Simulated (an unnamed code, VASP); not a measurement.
**Two plane-wave programs on ZrS2**

```xyz
3
Lattice="4.2754 0.0000 0.0000 -2.1377 3.7026 0.0000 0.0000 0.0000 3.6090" Properties=species:S:1:pos:R:3 pbc="T T T"
Zr    2.1377    1.2342    1.8045
S     0.0000    0.0000    1.8045
S     0.0000    2.4684    0.0000
```

The cell was built by a generator and needn't be a form met in nature.

Alike in both runs: task single point; functional PBE; k mesh 7 × 7 × 7; occupations fermi-dirac, width 0.05 eV; no spin polarisation.

|  | VASP | unnamed code |
| --- | --- | --- |
| version | VASP 6.6.1 | unnamed code |
| potentials or method | VASP PAW PBE potentials, release 64 (Zr_sv, S) | unnamed-code PAW |
| plane-wave cutoff (eV) | 520 | 420 |
| valence electrons in the cell | 24 | 24 |

The unnamed code gave:

- gap on the k mesh at the Fermi level (eV): 0.22
- least direct gap on the mesh (eV): 0.23
- pressure (GPa): 0.0
- largest component of the traceless stress (GPa): 0.30

Question: Which values does VASP return?

Answer: gap on the k mesh at the Fermi level (eV): 0.22; least direct gap on the mesh (eV): 0.22; pressure (GPa): -0.1; largest component of the traceless stress (GPa): 0.30.

Caveats: an odd mesh through Γ misses points on the zone boundary, where band edges often lie (VASP); odd divisions of the mesh miss points on the zone boundary, where band edges often lie, so the gap on the mesh can be too wide (unnamed code).

How long it took:

|  | VASP | unnamed code |
| --- | --- | --- |
| wall time | not given | 1.3 s |
| run on | 1 core | 2 threads |
| processor | Intel Xeon 6975P-C (Granite Rapids) | Arm Neoverse V2 |
| launch command | `mpirun -np 1 vasp_std > vasp.out` | `dft run input.yaml --threads 2 --pin off --max-ram 5632MiB --backend cpu --events-out ev --progress --plain --runs-dir out` |

Each run was timed once on a shared host, so it is rough. A time includes anything else that the run computed. The unnamed code was a development build.
